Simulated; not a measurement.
Level of theory: DFT PBE, scalar-relativistic, plane waves, PAW. Settings: cutoff 420 eV, Γ-centred meshes spaced at most about 0.3 Å⁻¹, and about 0.25 Å⁻¹ or finer for metals (2π included), Gaussian smearing. No spin polarisation in the final relaxations.

These are static total energies at zero pressure.

Two forms of Nb2GaP3 were relaxed alike.

A.

```
Nb Ga P
1.0
     4.17774    0.00000    0.00000
    -2.08887    3.61803    0.00000
     0.00000    0.00000    6.34033
Nb Ga P
2 1 3
Direct
  0.33333 0.66667 0.28737
  0.33333 0.66667 0.71263
  0.66667 0.33333 0.00000
  0.66667 0.33333 0.50000
  0.00000 0.00000 0.00000
  0.00000 0.00000 0.50000
```

B.

```
Nb Ga P
1.0
     3.51225   -4.74076    0.00000
     3.51225    4.74076    0.00000
     0.00000    0.00000    3.45905
Nb Ga P
2 1 3
Cartesian
  1.7561 2.3704 1.7295
  1.7561 -2.3704 1.7295
  3.5123 0.0000 0.0000
  3.5123 -2.4585 0.0000
  3.5123 2.4585 0.0000
  0.0000 0.0000 0.0000
```

Question: Which is lower in energy, and by how much?

Answer: A is lower, by 160 meV/atom. A has space group P-6m2 (No. 187), 16.0 Å³/atom and no gap on its mesh; B has space group Cmmm (No. 65), 19.2 Å³/atom and no gap. Counting P atoms around Ga and Nb (those within 1.25 times the shortest such distance or 1.15 times the sum of covalent radii; a plus sign parts nearer from farther groups), A has Nb 6+3, Ga 3 and B has Nb 4, Ga 2. A holds P–P nets (shortest 2.41 Å); B holds P–P units of three or more atoms (shortest 2.28 Å). The denser one is the lower, and pressure would at first widen the difference. Even the lower one lies +0.10 eV/atom against the reference forms of the elements (uncorrected), so neither is stable at this level. Both come from invented guesses. A third cell relaxed alike, in P-3m1, lies 0.60 eV/atom below the lower of the two.

Cells relaxed within their symmetry can be saddle points.

Timing: 3 of the runs behind this (PBE cell relaxation; inputs of 6 atoms) needed 1.7 to 9.5 min of wall time each, on one thread of Arm Neoverse V1. Launch command: `dft run input.yaml --threads 1 --pin off --max-ram 2560MiB --backend cpu --events-out ev --progress --plain --runs-dir out`. The hosts were shared with other jobs. The program was a development build.
